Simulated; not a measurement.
## HgC4F6, a strained cell with displaced atoms

```yaml
crystal:
  lattice:
    - [5.05848, -0.01670, -0.02776]
    - [-1.74490, 5.57766, -0.09221]
    - [-2.18245, -2.47295, 5.74125]
  atoms:
    - { symbol: Hg, position: [0.99912, 0.00290, 0.00117] }
    - { symbol: C, position: [0.20454, 0.12423, 0.80646] }
    - { symbol: C, position: [0.78058, 0.86608, 0.18638] }
    - { symbol: F, position: [0.38691, 0.00756, 0.73976] }
    - { symbol: F, position: [0.60423, 0.98771, 0.25318] }
    - { symbol: C, position: [0.18441, 0.32267, 0.73777] }
    - { symbol: C, position: [0.79701, 0.67016, 0.25928] }
    - { symbol: F, position: [0.33825, 0.41551, 0.62520] }
    - { symbol: F, position: [0.65894, 0.58844, 0.38365] }
    - { symbol: F, position: [0.03008, 0.45557, 0.78377] }
    - { symbol: F, position: [0.95588, 0.53760, 0.20966] }
```

Level: r2SCAN, no spin polarisation; 500 eV; 4×4×3 (shifted by 0.5, 0.5, 0.5 steps) mesh; gaussian occupations (width 0.1806 eV); the program, fixed geometry.

- Forces: The largest is on C6: 2.60 eV/Å, components (1.99, -1.67, 0.18). It makes 161° with the line to a nearest neighbour, F10 at 1.30 Å, pointing away from it.
- Stress: The pressure is -4.6 GPa (compression positive), so with the atoms held at these fractions the cell would first shrink; the forces are large, so a full relaxation may end otherwise. The principal stresses -8.7, -5.2, 0.2 GPa differ, so its shape would change too.
- Electronic structure: The gap on the k mesh is 3.82 eV; the mesh may miss the band edges, so the true gap of this level can be smaller.
- Formation energy: -0.85 eV an atom against the elements' usual phases (free molecules for gases, crystals otherwise, with no correction for O₂ or N₂), so it is bound against them; other compounds may still compete. Relaxing would lower it.

Origin: a strained cell with displaced atoms, so it need not be a known compound. Caveats: an odd or shifted mesh can miss the band edges, so this level's true gap may be smaller; no spin-orbit coupling, which can shift this gap by tenths of an eV; atoms or cell far from equilibrium; wide smearing.

Cost: the run behind this (11 atoms in its input) needed 84 s on 2 threads (processor not recorded). The program was a development build.
